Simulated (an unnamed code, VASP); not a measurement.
CdTe in VASP and in the unnamed code

File POSCAR:

```
CdTe
1.0
    4.6792013911      0.0000000000      0.0000000000
   -2.3396006955      4.0523072741      0.0000000000
    0.0000000000      0.0000000000     28.0000000000
Cd Te
1 1
Direct
    0.3333333333      0.6666666667      0.5094630969
    0.6666666667      0.3333333333      0.4905369031
```

Contents of INCAR.step1:

```
PREC = Accurate
ENCUT = 520
EDIFF = 1E-5
ISMEAR = 0
SIGMA = 0.02
LREAL = F
LASPH = T
NELM = 60
ALGO = Normal
ISIF = 2
LWAVE = T
LCHARG = F
LDIPOL = T
IDIPOL = 3
DIPOL = 0.5 0.5 0.500
NBANDS = 16
GGA = PE
```

Contents of INCAR.step2:

```
PREC = Accurate
ENCUT = 520
EDIFF = 1E-6
ISMEAR = 0
SIGMA = 0.02
LREAL = F
LASPH = T
NELM = 60
ALGO = Normal
ISIF = 2
LWAVE = F
LCHARG = F
LDIPOL = T
IDIPOL = 3
DIPOL = 0.5 0.5 0.500
GGA = PE
LHFCALC = T
HFSCREEN = 0.2079
PRECFOCK = Normal
IVDW = 12
VDW_S6 = 1.0
VDW_S8 = 2.31
VDW_A1 = 0.383
VDW_A2 = 5.685
NBANDS = 16
ISTART = 1
```

Contents of KPOINTS:

```
Automatic mesh
0
Gamma
  6 6 1
```

Input for the unnamed code:

```yaml
crystal:
  lattice:
    - [4.6792013911, 0.0, 0.0]
    - [-2.3396006955, 4.0523072741, 0.0]
    - [0.0, 0.0, 28.0]
  atoms:
    - { symbol: Cd, position: [0.3333333333, 0.6666666667, 0.5094630969] }
    - { symbol: Te, position: [0.6666666667, 0.3333333333, 0.4905369031] }
  periodic: [true, true, false]
basis:
  ecutwfc: 420
kpoints:
  mp_grid: { grid: [6, 6, 1] }
  band_path:
    path:
      - [0, 0, 0]
      - [0.5, 0, 0]
      - [0.333333333333, 0.333333333333, 0]
      - [0, 0, 0]
    npoints: 3
hamiltonian:
  xc: hse06
  dispersion: d3bj
scf:
  occupations: { method: gaussian, width: 0.02 }
output:
  forces: true
  stress: true
  eigenvalues: true
  populations: true
```

Alike in both runs: task single point; functional HSE06; dispersion D3(BJ); k mesh 6 × 6 × 1; occupations gaussian, width 0.02 eV; no spin polarisation.

|  | VASP | unnamed code |
| --- | --- | --- |
| version | VASP 6.6.1 | unnamed code |
| potentials or method | VASP PAW PBE potentials, release 64 (Cd, Te) | scalar-relativistic, plane waves, PAW |
| plane-wave cutoff (eV) | 520 | 420 |
| valence electrons in the cell | 18 | 36 |

The unnamed code gave:

| Property | Result |
| --- | --- |
| gap on the k mesh at the Fermi level (eV) | 2.12 |
| least direct gap on the mesh (eV) | 2.12 |
| rms of the force components (eV/Å) | 0.069 |
| dispersion energy (meV/atom) | -190.8 |

Q: Estimate VASP's values.

A: gap on the k mesh at the Fermi level (eV): 2.06; least direct gap on the mesh (eV): 2.06; rms of the force components (eV/Å): 0.064; dispersion energy (meV/atom): -190.9.

Atom by atom the forces differ by 0.005 eV/Å (rms over components). The two sets of potentials don't hold the same shells in valence. The unnamed code warned: «stress_exchange_threshold_loose».

Caveats: the PAW data sets were made with another functional, which shifts forces and pressure a little (VASP); spin-orbit coupling is left out, which moves the levels of the heavy elements.
